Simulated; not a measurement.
## Two states of MnSe

```
Mn Se
1.0
     5.50023    2.75011    2.75011
     2.75011    5.50023    2.75011
     2.75011    2.75011    5.50023
Mn Se
2 2
Direct
  0.00000 0.00000 0.00000
  0.50000 0.50000 0.50000
  0.25000 0.25000 0.25000
  0.75000 0.75000 0.75000
```

The numbers come from plane-wave PAW DFT: PBE, with U_eff = 1.87 eV on Mn d (all-electron-ortho-atomic projectors), 420 eV, 5×5×5 Γ-centred k points, fermi-dirac occupations (width 0.0675 eV). Nothing was relaxed.

State A: Mn1 up, Mn2 down (collinear spin). State B: Mn1 up, Mn2 up (collinear spin).

Compare the two self-consistent states.

State A is lower by 43.1 meV an atom at zero smearing; in free energy at this smearing B lies +42.4 meV an atom from A.

```csv
state,free energy (meV/atom),largest moment in a small sphere (μB),net moment (μB/cell),gap on mesh (eV),pressure (GPa),largest force (eV/Å)
A,0.0,4.39,0.00,1.64,-0.9,0.00
B,42.4,4.51,9.97,0.20,0.7,0.00
```

Origin: a known structure type with other elements, at an estimated volume, so it need not be a known compound. Caveats: the mesh misses a band edge that the path finds; the k mesh is coarse if the cell is a metal; the gap is not wide against the smearing.

Time and hardware: of two timed runs behind this (inputs of 4 atoms), the shorter needed 30 s of wall time and the longer 32 s, on one thread (processor not recorded). The program was a development build.
